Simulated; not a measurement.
Level of theory: DFT PBE, scalar-relativistic, plane waves, PAW. Settings: cutoff 420 eV, Γ-centred meshes spaced at most about 0.3 Å⁻¹, and about 0.25 Å⁻¹ or finer for metals (2π included), Gaussian smearing. No spin polarisation.

Each guess is relaxed in cell and atoms at zero pressure, on a coarse mesh first where it starts far from rest and then on a converged one. The steps can't lower the symmetry of the start, but it can rise. Energies are static (0 K, no zero-point motion).

Two unrelaxed guesses for Sn2TeO2:

A.

```
Sn Te O
1.0
     4.46692    0.00000    0.00000
    -2.23346    3.86846    0.00000
     0.00000    0.00000    7.48722
Sn Te O
2 1 2
Direct
  0.33333 0.66667 0.26000
  0.66667 0.33333 0.74000
  0.00000 0.00000 0.00000
  0.33333 0.66667 0.62000
  0.66667 0.33333 0.38000
```

B.

```
Sn Te O
1.0
     7.59696    0.00000    0.00000
     0.00000    7.59696    0.00000
     0.00000    0.00000    3.82849
Sn Te O
4 2 4
Direct
  0.67143 0.17143 0.50000
  0.32857 0.82857 0.50000
  0.17143 0.32857 0.50000
  0.82857 0.67143 0.50000
  0.50000 0.50000 0.00000
  0.00000 0.00000 0.00000
  0.12047 0.62047 0.00000
  0.87953 0.37953 0.00000
  0.62047 0.87953 0.00000
  0.37953 0.12047 0.00000
```

Question: Do they relax into the same structure? If not, which is lower?

Answer: No. A ends lower, by 0.34 eV/atom. A: P-3m1 at 25.9 Å³/atom → P-3m1 at 19.4 Å³/atom; B: P4/mbm at 22.1 Å³/atom → P4/mbm at 26.2 Å³/atom. Counting O or Te atoms around Sn (for each partner element, those within 1.25 times its shortest distance or 1.15 times the sum of covalent radii, where it is the nearest in units of that sum or under 1.3), the end of A has Sn 7 and the end of B has Sn 2. End of A. Conventional cell: a = 4.081 Å, c = 6.738 Å. Around Sn lie 1 O at 2.11 Å, 3 O at 2.43 Å and 3 Te at 3.10 Å; Te has 6 Sn at 3.10 Å and 6 O at 3.52 Å; around O lie 1 Sn at 2.11 Å, 3 Sn at 2.43 Å, 3 O at 2.79 Å and 3 Te at 3.52 Å. End of B. Conventional cell: a = 9.126 Å, c = 3.151 Å. Sn is surrounded by 2 O at 2.07 Å, 2 Sn at 3.15 Å and 4 Te at 3.73 Å; around Te lie 2 Te at 3.15 Å, 4 O at 3.25 Å and 8 Sn at 3.73 Å; around O lie 2 Sn at 2.07 Å, 2 O at 3.15 Å and 2 Te at 3.25 Å.

Ends held by symmetry can be saddle points. Neither end is the lowest form computed: that has space group I4/mmm (No. 139) and lies 137 meV/atom below the better end. Weakly bound directions are ill-defined at this level, which has no dispersion term (P4/mbm), and this can change margins and order among such cells. Spin–orbit coupling, which can matter for Te, is left out. Some candidate types were left out of the draw beforehand, so a known form may be missing.
